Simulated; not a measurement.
Two free-standing sheets computed with a PAW code: NaF (honeycomb monolayer, relaxed with r2SCAN, a = 3.686 Å); WGe₂P₄ (MoSi2N4-type monolayer, relaxed with r2SCAN, a = 3.530 Å). These are one-electron levels of isolated sheets against the vacuum level; interface dipoles and quasiparticle corrections are left out. The cells were built from prototypes, so some may not be known phases; spin polarisation is off.

```csv
level,NaF valence top (eV),NaF conduction bottom (eV),WGe2P4 valence top (eV),WGe2P4 conduction bottom (eV)
PBE,-6.88,-1.40,-5.32,-4.85
r2SCAN,-7.27,-0.91,-5.46,-4.94
HSE06,-8.36,-1.06,-5.59,-4.86
PBE0,-8.77,-0.75,-5.88,-4.59
```

**Question.** Work out the band offsets of the pair with HSE06.

**Answer.** Valence offset: -5.59 − (-8.36) = 2.77 eV, with WGe₂P₄ on top. Conduction offset: |-1.06 − (-4.86)| = 3.80 eV, with WGe₂P₄ lower.

**Question.** Which type of alignment is that, and where do carriers collect?

**Answer.** Type I: both edges of WGe₂P₄ lie inside the gap of NaF, so electrons and holes collect in WGe₂P₄. All levels in the table give this type.

**Question.** What is the lattice mismatch?

**Answer.** (3.530 − 3.686)/3.686 = -4.2 %, so a stack forms a moiré pattern or strains both layers.

**Question.** Do the edges of WGe₂P₄ straddle the water redox levels at pH 0, −4.44 and −5.67 eV?

**Answer.** The conduction bottom, -4.86 eV, lies 0.42 eV below H⁺/H₂, and the valence top, -5.59 eV, 0.08 eV above O₂/H₂O: no.

Spin-orbit coupling is left out, which matters wherever the heavy atoms make up the band edges.

The meshes of the hybrids are coarse, so their gaps aren't converged to the digits shown.

For some runs the program warns that the potential is rough where the density is thin, which bears on empty states near the vacuum.

Time and hardware: 12 timed runs behind this (inputs of 2 to 7 atoms) took 5.5 s to 11 min of wall time each (median 28 s), on 2 to 4 threads of AMD EPYC 7R13 (Zen 3) or AMD EPYC 7R43 (Zen 3), plus one NVIDIA H100 GPU for 4 of the runs. For example: PBE band structure (2 runs), 5.5 to 14 s each on 2 to 4 threads; PBE0 single point (2 runs), 29 s to 11 min each on 2 to 4 threads, plus one NVIDIA H100 GPU for one of the runs. This isn't a like-for-like benchmark. The hosts were shared, and the program was a development build.
